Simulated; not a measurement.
# Guessed and relaxed cells of MgSe5

The cell of MgSe5 is invented: random cell by space group and Wyckoff sites (P-6m2, No. 187). Lengths were set from tabulated atomic sizes, so they are only a guess.

start.cif

```cif
data_structure
_symmetry_space_group_name_H-M 'P 1'
_symmetry_Int_Tables_number 1
_cell_length_a 4.8636
_cell_length_b 4.8636
_cell_length_c 7.4482
_cell_angle_alpha 90.000
_cell_angle_beta 90.000
_cell_angle_gamma 120.000
_cell_volume 152.58
loop_
_atom_site_label
_atom_site_type_symbol
_atom_site_fract_x
_atom_site_fract_y
_atom_site_fract_z
_atom_site_occupancy
Mg1 Mg 0.33333 0.66667 0.50000 1
Se1 Se 0.00000 0.00000 0.00000 1
Se2 Se 0.33333 0.66667 0.73676 1
Se3 Se 0.33333 0.66667 0.26324 1
Se4 Se 0.66667 0.33333 0.15683 1
Se5 Se 0.66667 0.33333 0.84317 1
```

Theory: DFT PBE, scalar-relativistic, plane waves, PAW. Cutoff 420 eV, Gaussian smearing, Γ-centred meshes. Cell and atoms relax first on a coarse mesh and then on a finer one. In between, the cell is made exact in the group found at 0.06 Å. In metals the finer mesh still leaves noise of several meV/atom or more. The steps can't lower the symmetry of their start. No spin polarisation.

end.cif

```cif
data_structure
_symmetry_space_group_name_H-M 'P 1'
_symmetry_Int_Tables_number 1
_cell_length_a 3.8810
_cell_length_b 3.8810
_cell_length_c 10.7249
_cell_angle_alpha 90.000
_cell_angle_beta 90.000
_cell_angle_gamma 120.000
_cell_volume 139.90
loop_
_atom_site_label
_atom_site_type_symbol
_atom_site_fract_x
_atom_site_fract_y
_atom_site_fract_z
_atom_site_occupancy
Mg1 Mg 0.33333 0.66667 0.50000 1
Se1 Se 0.00000 0.00000 0.00000 1
Se2 Se 0.33333 0.66667 0.83798 1
Se3 Se 0.33333 0.66667 0.16202 1
Se4 Se 0.66667 0.33333 0.36658 1
Se5 Se 0.66667 0.33333 0.63342 1
```

The symmetry stays P-6m2 (No. 187). The volume per atom shrinks by 8.3 %, from 25.4 to 23.3 Å³. The shortest distance goes from 1.76 Å (Mg–Se) to 2.66 Å (Mg–Se). The ratio c/a of the conventional cell changes by a factor of 1.80. The energy falls by about 2.0 eV/atom (the start's value is from the coarse mesh). The end is written in a standard setting, so origin, axes and order of atoms can differ from the start's.

```
Volume per atom                            : 23.3 Å³
Density                                    : 5.0 g/cm³
Energy over the elements                   : −0.05 eV/atom
Gap on the 12×12×4 mesh of the 6-atom cell : 0 eV (a metal)
```

The zero of energy is the elements' standard structures at the same level; no fitted shifts are applied.

The last run used Gaussian smearing of 0.10 eV. No dispersion correction is applied, so the spacing and binding between layers, chains or molecules are poorly described. The reference form of Se is held partly by dispersion forces, which this level lacks. A structure relaxed within its symmetry needn't be a true minimum. In all, the 3 runs took 10 min on 1 thread of Intel(R) Xeon(R) Processor @ 2.70GHz, with other jobs on the host. Another cell of MgSe5 relaxed alike, in R32, lies 62 meV/atom lower, so this cell isn't the stable form at this level.
